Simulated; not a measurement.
Input and command of a calculation (plane waves; scalar-relativistic PAW potentials unless the input names others):

```yaml
crystal:
  lattice:
    - [-1.6159177894, 1.6159177894, 5.5980206875]
    - [1.6159177894, -1.6159177894, 5.5980206875]
    - [1.6159177894, 1.6159177894, -5.5980206875]
  atoms:
    - { symbol: Zr, position: [0.3458444766, 0.3458444766, 0.0] }
    - { symbol: Zr, position: [0.6541555234, 0.6541555234, 0.0] }
    - { symbol: Cu, position: [0.0, 0.0, 0.0] }
basis:
  ecutwfc: 420
kpoints:
  mp_grid: { grid: [25, 25, 25] }
hamiltonian:
  xc: pbe
scf:
  occupations: { method: gaussian, width: 0.1 }
output:
  forces: true
  eigenvalues: true
  stress: true
```

```bash
dft run input.yaml --threads 1 --pin off --max-ram 2560MiB --backend cpu --events-out ev --progress --plain --runs-dir out
```

Abridged log:
```
Basis set: ecut = 420 eV, 1183 PW (Γ), FFT grids on a1+a3, a2+a3, a3, exchange–correlation on 48×48×90 points (8 copies of the dense FFT grid, shifted against one another)
Bands: 26, of which v1, the nominal top of the filled ones, is band 22 counted from 1 (21 counted from 0)
Symmetry: 16 space group operations
k-points: 1183 of 15625
SCF iter   1: F=—  HF=-14993.289056 eV  |F-HF|=—  |Δ(HF+E_count)|=         —  Δρ=4.67e-3  dr2=1.77e-2  ethr=1.77e-3  ⟨swp⟩=3.9  Hψ=105071  notcnv=0
SCF iter   2: F=—  HF=-14993.288411 eV  |F-HF|=—  |Δ(HF+E_count)|=   6.44e-4  Δρ=2.68e-3  dr2=6.54e-3  ethr=4.13e-5  ⟨swp⟩=1.2  Hψ=40677  notcnv=0
SCF iter   3: F=—  HF=-14993.288042 eV  |F-HF|=—  |Δ(HF+E_count)|=   3.69e-4  Δρ=1.17e-3  dr2=7.81e-4  ethr=1.52e-5  ⟨swp⟩=2.1  Hψ=42485  notcnv=0
SCF iter   4: F=—  HF=-14993.287907 eV  |F-HF|=—  |Δ(HF+E_count)|=   1.35e-4  Δρ=3.52e-4  dr2=5.50e-5  ethr=1.82e-6  ⟨swp⟩=2.0  Hψ=41974  notcnv=0
SCF iter   5: F=—  HF=-14993.287902 eV  |F-HF|=—  |Δ(HF+E_count)|=   4.91e-6  Δρ=6.43e-5  dr2=2.21e-6  ethr=1.28e-7  ⟨swp⟩=2.0  Hψ=47572  notcnv=0
SCF iter   6: F=—  HF=-14993.287902 eV  |F-HF|=—  |Δ(HF+E_count)|=   3.90e-8  Δρ=1.92e-5  dr2=2.02e-7  ethr=5.15e-9  ⟨swp⟩=2.0  Hψ=40491  notcnv=0
SCF iter   7: F=-14993.287902 eV  HF=-14993.287902 eV  |F-HF|=1.51e-8  |Δ(HF+E_count)|=   2.45e-8  Δρ=3.98e-6  dr2=8.85e-9  ethr=2.33e-10  ⟨swp⟩=4.2  Hψ=107609  notcnv=0
SCF 1 converged in 7 iterations: F = -14993.287902 eV  dr2 = 8.85e-9
SCF converged after 7 iterations
Free energy (F): -14993.287902 eV
Harris-Foulkes:  -14993.287902 eV  (|F-HF|=1.51e-8)
Internal energy: -14993.278974 eV  (E = F + TS)
E sigma→0 (E₀):  -14993.283438 eV
Entropy (-TS):   -0.008928 eV (-2.976 meV/atom)
Fermi energy:    14.570858 eV
--- Forces (eV/Å), atoms counted from 1 ---
  atom   1  Zr     0.00000000     0.00000000     0.00424524
  atom   2  Zr     0.00000000     0.00000000    -0.00424524
  atom   3  Cu     0.00000000     0.00000000     0.00000000
--- Stress (GPa, compression-positive) ---
       -0.005895       0.000000       0.000000
        0.000000      -0.005895       0.000000
        0.000000       0.000000       0.041928
  P = ⅓ Tr σ = 0.0100 GPa (0.100 kbar)
```

Apart from outputs, empty bands and the relaxation, which only the reference makes, the input differs from a reference run on usual settings in kpoints.mp_grid.grid: [20, 20, 20] → [25, 25, 25]. The reference, at the same geometry, ended its own course with pressure 0.00 GPa, largest force 0.001 eV/Å, no gap on the mesh. This run converged in 7 SCF iterations with an energy at zero smearing 0.06 meV/atom above the reference's, pressure 0.01 GPa, largest force 0.004 eV/Å, no gap on the mesh.

Time and hardware: of two timed runs behind this (inputs of 3 atoms), the shorter took 2.7 min of wall time and the longer 7.1 min, on one thread (processor not recorded). Of these: PBE cell relaxation, 7.1 min. The program was a development build.
